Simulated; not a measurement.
Recipe of this trial structure of CoBr4: random cell by space group and Wyckoff sites (R3m, No. 160). Its size is a rough estimate.

```cif
data_structure
_symmetry_space_group_name_H-M 'R3m:H'
_symmetry_Int_Tables_number 160
_cell_length_a 6.4840
_cell_length_b 6.4840
_cell_length_c 14.8000
_cell_angle_alpha 90.000
_cell_angle_beta 90.000
_cell_angle_gamma 120.000
_cell_volume 538.86
loop_
_atom_site_label
_atom_site_type_symbol
_atom_site_symmetry_multiplicity
_atom_site_Wyckoff_symbol
_atom_site_fract_x
_atom_site_fract_y
_atom_site_fract_z
_atom_site_occupancy
Co1 Co 3 a 0.33333 0.66667 0.99839 1
Br1 Br 9 b 0.49342 0.50658 0.16776 1
Br2 Br 3 a 0.33333 0.66667 0.83836 1
```

Level of theory: DFT PBE, scalar-relativistic, plane waves, PAW. Cutoff 420 eV, Gaussian smearing, Γ-centred meshes. Cell and atoms relax first on a coarse mesh, the cell is then made exact in the group found at 0.06 to 0.08 Å, and last on a converged mesh; the steps can't lower the symmetry of their start. Collinear spin, starting moments Co 3.0 μB.

A guess keeps its type if space group and coordination stay and the shape of the cell changes little (axis ratios within about 15 %, angles within 6°); the volume may change.

Question: Does it keep its structure type, or change into something else?

Answer: It doesn't keep its type. The symmetry stays R3m (No. 160). The volume per atom grows by 33.5 %, from 35.9 to 48.0 Å³. The shortest distance goes from 2.37 Å (Co–Br) to 2.28 Å (Co–Br). The ratio c/a of the conventional cell changes by a factor of 0.72. Counting neighbours within 15 % of an atom's shortest distance, the start has Br 1/7, Co 1 and the end Br 1, Co 4. In detail, at the end Co is surrounded by 4 Br at 2.28 Å; Br on a site of symmetry m has 1 Co at 2.28 Å; Br on a site of symmetry 3m has 1 Co at 2.28 Å.

```yaml
crystal:
  lattice:
    - [3.98332, 2.29977, 4.36327]
    - [-3.98332, 2.29977, 4.36327]
    - [0.00000, -4.59954, 4.36327]
  atoms:
    - { symbol: Co, position: [0.40130, 0.40130, 0.40130] }
    - { symbol: Br, position: [0.61529, 0.14779, 0.61529] }
    - { symbol: Br, position: [0.61529, 0.61529, 0.14779] }
    - { symbol: Br, position: [0.14779, 0.61529, 0.61529] }
    - { symbol: Br, position: [0.22702, 0.22702, 0.22702] }
```

The zero of energy is the elements' standard structures at the same level; no fitted shifts are applied. The references include crystalline Br.

Question: At what energy does it end?

Answer: −0.183 eV/atom.

The last run used collinear spin, a 6×6×6 mesh for its 5-atom cell and Gaussian smearing of 0.01 eV. No dispersion correction is applied, so the spacing and binding between layers, chains or molecules are poorly described. No Hubbard U is applied to the 3d shell of Co. The reference form of Br is held partly by dispersion forces, which this level lacks. Another magnetic order may lie lower. A structure relaxed within its symmetry needn't be a true minimum. Another cell of the same search, in Cmmm, lies 21 meV/atom lower, so this cell isn't the stable form at this level.

In counts of neighbours, a slash parts the counts of unlike sites.

Timing: 4 of the runs behind this (PBE cell relaxation; inputs of 5 atoms) took 20 s to 9.2 min of wall time each, on one thread of Intel Xeon 6975P-C (Granite Rapids). Launch command: `dft run input.yaml --threads 1 --pin off --max-ram 2560MiB --backend cpu --events-out ev --progress --plain --runs-dir out`. The hosts were shared with other jobs. The program was a development build.
